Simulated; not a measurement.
Tubes are rolled from the relaxed SnS monolayer (P3m1, bond 2.61 Å, gap on the mesh 2.32 eV), with Sn inside where it is buckled; atoms and period are relaxed, and energies count from the flat sheet.

All numbers below come from an electronic-structure code, DFT PBE, scalar-relativistic, plane waves, PAW.

Cutoff 420 eV, Gaussian smearing of 0.05 eV, energies at zero smearing, symmetry of each start kept, no spin polarisation.

```csv
start,atoms,k mesh,excess energy (meV/atom),period (Å),mean diameter (Å),gap on the mesh (eV),highest filled level or Fermi level under vacuum (eV)
"(4,0)",16,1×1×7,290.0,6.820,5.84,0.43,-
"(3,3)",12,1×1×12,211.4,4.138,6.40,0.85,5.83
```

A dash: not computed, or not clear enough to read.

The gap is read on a mesh, which can miss the band edges, so it can be too wide.

Cost: 2 runs of about 50 core-minutes in all, on Arm Neoverse V1 (shared hosts).